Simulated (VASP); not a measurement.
**AlAs (wurtzite): gaps by functional in VASP**

```cif
data_structure
_symmetry_space_group_name_H-M 'P 1'
_symmetry_Int_Tables_number 1
_cell_length_a 4.0070
_cell_length_b 4.0070
_cell_length_c 6.5841
_cell_angle_alpha 90.000
_cell_angle_beta 90.000
_cell_angle_gamma 120.000
_cell_volume 91.55
loop_
_atom_site_label
_atom_site_type_symbol
_atom_site_fract_x
_atom_site_fract_y
_atom_site_fract_z
_atom_site_occupancy
Al1 Al 0.33333 0.66667 0.00026 1
Al2 Al 0.66667 0.33333 0.50026 1
As1 As 0.33333 0.66667 0.37474 1
As2 As 0.66667 0.33333 0.87474 1
```

All runs share this cell. Band v is the last that the valence electrons fill when counted band by band, and c is the next. A negative gap between them is a band overlap, as in a metal.

```
 level  gap (eV)  least direct gap (eV)  pressure (GPa)
   PBE      1.71                   1.77             2.0
   LDA      1.60                   1.66            -1.6
PBEsol      1.62                   1.71             0.1
```

Wall times with 4 atoms in the input: PBEsol single point, 85 s; PBE single point, 91 s; LDA single point, 2 min. They ran on one MPI rank of Intel Xeon Platinum 8488C. Launch command: `mpirun -np 1 vasp_std`. The times give a sense of scale, and aren't a controlled comparison. The hosts were shared with other jobs.
